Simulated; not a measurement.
# VF3, trifluoride type: two electronic states of one cell

Aim: solve VF3, trifluoride type (a known structure type filled with other elements, at an estimated volume) from each of its saved states, at one geometry and mesh, and see which is lowest and how they differ.

All numbers below are computed with an electronic-structure code (DFT, PBEsol, plane waves, PAW).

**1. The system as given**

The structure is cubic, space group Pm-3m (No. 221). The conventional cell has a = 3.962 Å, b = 3.962 Å, c = 3.962 Å, α = 90.00°, β = 90.00°, γ = 90.00°. V (site symmetry m-3m) is surrounded by 6 F at 1.98 Å. F (site symmetry 4/mmm) has 2 V at 1.98 Å as nearest neighbours.

Its coordinates follow in the input file.

The states: A, V1 up, V2 up (collinear spin); B, V1 up, V2 down (collinear spin). Each run reads its own saved solution as saved_state.

**2. State A: the run**

Contents of input.yaml:

```yaml
crystal:
  lattice:
    - [0.0, 3.96164367, 3.96164367]
    - [3.96164367, 0.0, 3.96164367]
    - [3.96164367, 3.96164367, 0.0]
  atoms:
    - { symbol: V, position: [0.0, 0.0, 0.0], spin: 2.0 }
    - { symbol: V, position: [0.5, 0.5, 0.5], spin: 2.0 }
    - { symbol: F, position: [0.75, 0.25, 0.25] }
    - { symbol: F, position: [0.25, 0.75, 0.75] }
    - { symbol: F, position: [0.25, 0.75, 0.25] }
    - { symbol: F, position: [0.75, 0.25, 0.75] }
    - { symbol: F, position: [0.25, 0.25, 0.75] }
    - { symbol: F, position: [0.75, 0.75, 0.25] }
kpoints:
  mp_grid: { grid: [5, 5, 5], shift: [0, 0, 0] }
  band_path:
    path:
      - [0.0, 0.0, 0.0]
      - [0.5, 0.0, 0.5]
      - [0.5, 0.5, 1.0]
      - [0.0, 0.0, 0.0]
      - [1.0, 1.0, 1.0]
      - [0.5, 0.0, 0.5]
      - [1.0, 1.0, 1.0]
      - [0.5, 0.5, 1.0]
    npoints: 8
magnetization:
  spin_polarized: true
scf:
  occupations: { method: fermi_dirac }
  lower_state_search: "off"
  max_iter: 200
hamiltonian:
  pseudopotentials: { kind: paw }
  xc: pbesol
basis:
  ecutwfc: 420
  fft_grid_basis: typed
output:
  forces: true
  stress: true
  eigenvalues: true
  bader: true
  populations: true
  elf: true
  write_potential: true
  volumetric_format: npy
  dos:
    e_range: [-12, 8]
    de: 0.05
    projected: { site_lists: { F: [F], V: [V] } }
checkpoint:
  read: saved_state
```

**4. Run from state B**

input.yaml, as its differences from that of step 2:

```diff
@@ -7,3 +7,3 @@
     - { symbol: V, position: [0.0, 0.0, 0.0], spin: 2.0 }
-    - { symbol: V, position: [0.5, 0.5, 0.5], spin: 2.0 }
+    - { symbol: V, position: [0.5, 0.5, 0.5], spin: -2.0 }
     - { symbol: F, position: [0.75, 0.25, 0.25] }
@@ -16,13 +16,2 @@
   mp_grid: { grid: [5, 5, 5], shift: [0, 0, 0] }
-  band_path:
-    path:
-      - [0.0, 0.0, 0.0]
-      - [0.5, 0.0, 0.5]
-      - [0.5, 0.5, 1.0]
-      - [0.0, 0.0, 0.0]
-      - [1.0, 1.0, 1.0]
-      - [0.5, 0.0, 0.5]
-      - [1.0, 1.0, 1.0]
-      - [0.5, 0.5, 1.0]
-    npoints: 8
 magnetization:
```

(Steps that only read results are left out.)

Q: Predict the outcome of this session. Wanted: for each run, free energy; largest site moment; size of the net moment; gap; pressure; largest force.

The runs gave:

```tsv
state	free energy (meV/atom)	largest site moment (μB)	size of the net moment (μB/cell)	gap (eV)	pressure (GPa)	largest force (eV/Å)	SCF cycles
A	0.0	1.55	4.00	half-metal	-9.2	0.00	8
B	23.3	1.47	0.00	metal	-9.1	0.00	51
```

What this shows: State A lies lowest, 23.3 meV per atom under state B. They differ in kind: A is a half-metal, B is a metal. Every run converged, so convergence alone does not show that a state is the lowest.

Keep in mind: a 3d oxide or halide that comes out metallic without a U or exact exchange, which may be an insulator in nature.

Timing: of two timed runs behind this (inputs of 8 atoms), the shorter took 58 s of wall time and the longer 73 s, on one thread (processor not recorded). The program was a development build.
